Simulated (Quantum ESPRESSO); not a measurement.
AgAu:

```xyz
2
Lattice="0.0000 2.5838 2.5838 2.5838 0.0000 2.5838 2.5838 2.5838 0.0000" Properties=species:S:1:pos:R:3 pbc="T T T"
Ag    2.5838    2.5838    2.5838
Au    0.0000    0.0000    0.0000
```

The cell was built by a generator and needn't be a form met in nature.

* Program: Quantum ESPRESSO 7.5
* Task: single point
* Functional: PBE
* Potentials or basis: SSSP 1.3 efficiency PBE
* Cutoff: 816 eV
* Density cutoff: 3265 eV
* k mesh: 9 × 9 × 9
* Occupations: fermi-dirac, width 0.05 eV
* Spin: no spin polarisation

On this cell: pressure 26.5 GPa; largest force zero by symmetry; band gap on the k mesh none (metal or under the smearing width).

The same run follows on a disturbed copy (atoms moved at random, drawn with an rms of 0.05 Å):

```
CELL_PARAMETERS angstrom
0.00000 2.58378 2.58378
2.58378 0.00000 2.58378
2.58378 2.58378 0.00000
ATOMIC_POSITIONS crystal
Ag 0.48775 0.49521 0.50580
Au 0.01314 0.99429 0.01789
```

Task: What does the disturbed cell give?

Result: The energy (extrapolated to zero smearing) moves by +45.6 meV/atom; pressure 27.9 GPa; largest force 1.542 eV/Å; band gap on the k mesh none (metal or under the smearing width).

Forces in eV/Å, atoms in the order of the input:
```
Ag   0.358  1.268  0.801
Au  -0.358 -1.268 -0.801
```

Stress tensor (GPa, compression positive):
```
26.35 -0.37 -0.24
-0.37 29.67 -0.82
-0.24 -0.82 27.57
```

Caveats: so large a pressure means that the cell lies far from this level's equilibrium, or that cutoff or potentials fall short (some runs).

Of two timed runs behind this (PBE single point; inputs of 2 atoms), the shorter took 34 s of wall time and the longer 5.7 min, on one thread of Arm Neoverse V1. Launch command: `OMP_NUM_THREADS=1 pw.x -in pw.in > pw.out`. The hosts were shared with other jobs.
